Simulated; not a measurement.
Geometry optimisation: input, command and trajectory.

```yaml
crystal:
  lattice:
    - [3.6334120279, 2.0977514124, 6.6133555225]
    - [-3.6334120279, 2.0977514124, 6.6133555225]
    - [0.0, -4.1955028249, 6.6133555225]
  atoms:
    - { symbol: Ca, position: [0.05625, 0.44375, 0.75] }
    - { symbol: Ca, position: [0.75, 0.05625, 0.44375] }
    - { symbol: Ca, position: [0.44375, 0.75, 0.05625] }
    - { symbol: Ca, position: [0.94375, 0.55625, 0.25] }
    - { symbol: Ca, position: [0.25, 0.94375, 0.55625] }
    - { symbol: Ca, position: [0.55625, 0.25, 0.94375] }
    - { symbol: P, position: [0.85218, 0.85218, 0.85218] }
    - { symbol: P, position: [0.64782, 0.64782, 0.64782] }
    - { symbol: P, position: [0.14782, 0.14782, 0.14782] }
    - { symbol: P, position: [0.35218, 0.35218, 0.35218] }
basis:
  ecutwfc: 420
kpoints:
  mp_grid: { grid: [3, 3, 3] }
hamiltonian:
  xc: pbe
scf:
  occupations: { method: gaussian, width: 0.1 }
  lower_state_search: "off"
output:
  forces: true
  stress: true
  eigenvalues: true
relax:
  adjacent_minimum: "off"
  f_tol: 0.04
  max_steps: 70
  cell: { stress_tol: 0.4 }
```

```bash
dft run input.yaml --threads 1 --pin off --max-ram 2560MiB --backend cpu --events-out ev --progress --plain --runs-dir out
```

These are results of DFT PBE, scalar-relativistic, plane waves, PAW, not measurements.

Of 5 frames 4 are shown, positions in Å and forces in eV/Å; the SCF threshold varies from step to step. Steps run on the plane waves of an earlier cell, with a Pulay correction in the pressure. The basis is chosen afresh for the last frame, the zero of the energies, and at times for earlier ones too; energy and pressure step there, also at an unchanged geometry.

```xyz
10
Lattice="3.6334 2.0978 6.6134 -3.6334 2.0978 6.6134 0.0000 -4.1955 6.6134" Properties=species:S:1:pos:R:3:forces:R:3 pbc="T T T" step=1 free_energy_over_end_meV_per_atom=20.29 pressure_GPa=-1.48
Ca   -1.4079   -2.0978    8.2667   -0.4221    0.0000    0.0000
Ca    2.5207   -0.1704    8.2667    0.2110   -0.3655    0.0000
Ca   -1.1127    2.2682    8.2667    0.2110    0.3655    0.0000
Ca    1.4079    2.0978   11.5734    0.4221    0.0000    0.0000
Ca   -2.5207    0.1704   11.5734   -0.2110    0.3655    0.0000
Ca    1.1127   -2.2682   11.5734   -0.2110   -0.3655    0.0000
P     0.0000    0.0000   16.9073    0.0000    0.0000   -0.1359
P     0.0000    0.0000   12.8528    0.0000    0.0000    0.1359
P     0.0000    0.0000    2.9328    0.0000    0.0000    0.1359
P     0.0000    0.0000    6.9873    0.0000    0.0000   -0.1359
10
Lattice="3.5932 2.0745 6.4330 -3.5932 2.0745 6.4330 0.0000 -4.1491 6.4330" Properties=species:S:1:pos:R:3:forces:R:3 pbc="T T T" step=2 free_energy_over_end_meV_per_atom=17.51 pressure_GPa=0.71
Ca   -1.5844   -2.0745    8.0412    0.4773    0.0000    0.0000
Ca    2.5888   -0.3348    8.0412   -0.2387    0.4134    0.0000
Ca   -1.0044    2.4094    8.0412   -0.2387   -0.4134    0.0000
Ca    1.5844    2.0745   11.2577   -0.4773    0.0000    0.0000
Ca   -2.5888    0.3348   11.2577    0.2387   -0.4134    0.0000
Ca    1.0044   -2.4094   11.2577    0.2387    0.4134    0.0000
P     0.0000    0.0000   16.5610    0.0000    0.0000   -0.1109
P     0.0000    0.0000   12.3873    0.0000    0.0000    0.1109
P     0.0000    0.0000    2.7378    0.0000    0.0000    0.1109
P     0.0000    0.0000    6.9116    0.0000    0.0000   -0.1109
10
Lattice="3.6291 2.0953 6.3493 -3.6291 2.0953 6.3493 0.0000 -4.1906 6.3493" Properties=species:S:1:pos:R:3:forces:R:3 pbc="T T T" step=3 free_energy_over_end_meV_per_atom=0.32 pressure_GPa=0.20
Ca   -1.4929   -2.0953    7.9367   -0.0522    0.0000    0.0000
Ca    2.5610   -0.2452    7.9367    0.0261   -0.0452    0.0000
Ca   -1.0681    2.3405    7.9367    0.0261    0.0452    0.0000
Ca    1.4929    2.0953   11.1113    0.0522    0.0000    0.0000
Ca   -2.5610    0.2452   11.1113   -0.0261    0.0452    0.0000
Ca    1.0681   -2.3405   11.1113   -0.0261   -0.0452    0.0000
P     0.0000    0.0000   16.2800    0.0000    0.0000    0.0242
P     0.0000    0.0000   12.2920    0.0000    0.0000   -0.0242
P     0.0000    0.0000    2.7680    0.0000    0.0000   -0.0242
P     0.0000    0.0000    6.7560    0.0000    0.0000    0.0242
10
Lattice="3.6352 2.0988 6.3499 -3.6352 2.0988 6.3499 0.0000 -4.1976 6.3499" Properties=species:S:1:pos:R:3:forces:R:3 pbc="T T T" step=5 free_energy_over_end_meV_per_atom=0.00 pressure_GPa=0.05
Ca   -1.5074   -2.0988    7.9374   -0.0056    0.0000    0.0000
Ca    2.5713   -0.2561    7.9374    0.0028   -0.0049    0.0000
Ca   -1.0639    2.3549    7.9374    0.0028    0.0049    0.0000
Ca    1.5074    2.0988   11.1123    0.0056    0.0000    0.0000
Ca   -2.5713    0.2561   11.1123   -0.0028    0.0049    0.0000
Ca    1.0639   -2.3549   11.1123   -0.0028   -0.0049    0.0000
P     0.0000    0.0000   16.2908    0.0000    0.0000    0.0146
P     0.0000    0.0000   12.2838    0.0000    0.0000   -0.0146
P     0.0000    0.0000    2.7589    0.0000    0.0000   -0.0146
P     0.0000    0.0000    6.7659    0.0000    0.0000    0.0146
```

The start puts this composition into another compound's structure type, which needn't suit it. At the end the space group is R-3c (tolerance 0.05 Å).

The run took 31 s on 1 thread of Arm Neoverse V2, with other jobs on the host, peak memory 0.52 GiB.

The k mesh is coarse.